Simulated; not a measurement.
# What a change of settings does: BaCd

First run: DFT, PBE, PAW with the program's default frozen-core files, scalar-relativistic.

Command: `dft run input.yaml --threads 1 --pin off --max-ram 2048MiB --backend cpu --events-out ev --progress --plain --runs-dir out` It took 7.2 s on 1 thread of Intel(R) Xeon(R) Platinum 8259CL CPU @ 2.50GHz (Skylake/Cascade Lake), on a shared host, peak memory 0.67 GiB.

```yaml
crystal:
  lattice:
    - [4.2519734, 0.0, 0.0]
    - [0.0, 4.2519734, 0.0]
    - [0.0, 0.0, 4.2519734]
  atoms:
    - { symbol: Ba, position: [0.0, 0.0, 0.0] }
    - { symbol: Cd, position: [0.5, 0.5, 0.5] }
kpoints:
  mp_grid: { grid: [9, 9, 9] }
  band_path:
    path:
      - [0.0, 0.0, 0.0]
      - [0.0, 0.5, 0.0]
      - [0.5, 0.5, 0.0]
      - [0.0, 0.0, 0.0]
      - [0.5, 0.5, 0.5]
      - [0.0, 0.5, 0.0]
      - [0.5, 0.5, 0.5]
      - [0.5, 0.5, 0.0]
    npoints: 6
scf:
  occupations: { method: fermi_dirac, width: 0.05 }
hamiltonian:
  xc: pbe
  pseudopotentials: { kind: paw }
output:
  forces: true
  stress: true
  eigenvalues: true
  efg: { contact_densities: true }
  populations: true
```

The base volume is that of a database entry, with shape and atoms relaxed on PAW files at held volume, so it needn't be at zero pressure; the structure needn't be the stable phase, at rest or compressed.

This run: the series' base cell.

It converges in 6 SCF iterations at a pressure of 0.04 GPa, cutoff 420 eV.

The input is then changed:

```diff
 scf:
-  occupations: { method: fermi_dirac, width: 0.05 }
+  occupations: { method: tetrahedron }
 hamiltonian:
```

Problem. What does the second run give?

Solution. It converges in 6 SCF iterations, cutoff 420 eV, free energy +5.6 meV/atom against the first run's.
